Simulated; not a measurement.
All numbers below come from an electronic-structure code, DFT PBE, scalar-relativistic, plane waves, PAW. Settings: cutoff 420 eV, Γ-centred meshes spaced at most about 0.3 Å⁻¹, and about 0.25 Å⁻¹ or finer for metals (2π included), Gaussian smearing. No spin polarisation.

All energies are static (0 K, no zero-point motion).

Task: Order these relaxed structures of Zr3SiW by energy, lowest first, with the energy over the lowest of them.
A.

```
CELL_PARAMETERS angstrom
4.85830 0.00000 0.00000
0.00000 4.85830 0.00000
0.00000 0.00000 4.85830
ATOMIC_POSITIONS crystal
Zr 0.00000 0.50000 0.50000
Zr 0.50000 0.50000 0.00000
Zr 0.50000 0.00000 0.50000
Si 0.50000 0.50000 0.50000
W 0.00000 0.00000 0.00000
```

B.

```
CELL_PARAMETERS angstrom
3.73640 0.00000 0.00000
0.00000 3.73640 0.00000
0.00000 0.00000 7.85431
ATOMIC_POSITIONS crystal
Zr 0.50000 0.50000 0.00000
Zr 0.00000 0.00000 0.67417
Zr 0.00000 0.00000 0.32583
Si 0.50000 0.50000 0.50000
W 0.00000 0.00000 0.00000
```

Result: B (0 meV/atom), A (359 meV/atom). Forms: B P4/mmm; A antiperovskite type, Pm-3m. Counting W or Zr atoms around Si (for each partner element, those within 1.25 times its shortest distance or 1.15 times the sum of covalent radii, where it is the nearest in units of that sum or under 1.3): B has Si 8; A has Si 6. Both come from invented guesses. Shaken at random and relaxed again, B falls into a cell with space group I4mm (No. 107), 0.55 eV/atom lower and the lowest form computed, so it is a saddle point or a shallow minimum. Even the lowest of the cells shown lies +0.33 eV/atom against the elements.

Spin–orbit coupling, which can matter for W, is left out. Cells without such a test can be saddle points. Some types were kept out of the candidates beforehand, so the set may lack a known form.
